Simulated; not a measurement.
Input and command of a plane-wave DFT calculation:

```yaml
crystal:
  lattice:
    - [0.0, 4.4020882036, 4.4020882036]
    - [4.4020882036, 0.0, 4.4020882036]
    - [4.4020882036, 4.4020882036, 0.0]
  atoms:
    - { symbol: Cs, position: [0.5, 0.5, 0.5] }
    - { symbol: Cs, position: [0.25, 0.25, 0.25] }
    - { symbol: Cs, position: [0.75, 0.75, 0.75] }
    - { symbol: Ru, position: [0.0, 0.0, 0.0] }
basis:
  ecutwfc: 420
kpoints:
  mp_grid: { grid: [10, 10, 10] }
hamiltonian:
  xc: pbe
scf:
  occupations: { method: gaussian, width: 0.1 }
output:
  forces: true
  stress: true
  eigenvalues: true
relax:
  adjacent_minimum: "off"
  f_tol: 0.01
  max_steps: 80
  cell: { stress_tol: 0.05 }
```

```bash
dft run input.yaml --threads 1 --pin off --max-ram 2560MiB --backend cpu --events-out ev --progress --plain --runs-dir out
```

Processor: Arm Neoverse V1, 1 thread, on a host shared with other jobs.

Problem. How long does it run, and how much memory does it take?

Solution. About 55 s on 1 thread of Arm Neoverse V1 (shared host), peak memory 0.52 GiB. It solves 26 bands at 47 k points (the mesh reduced by the symmetry that the task leaves, which can be less than the crystal's) with about 3479 plane waves (on the last cell), in 29 SCF iterations over 4 ionic steps.
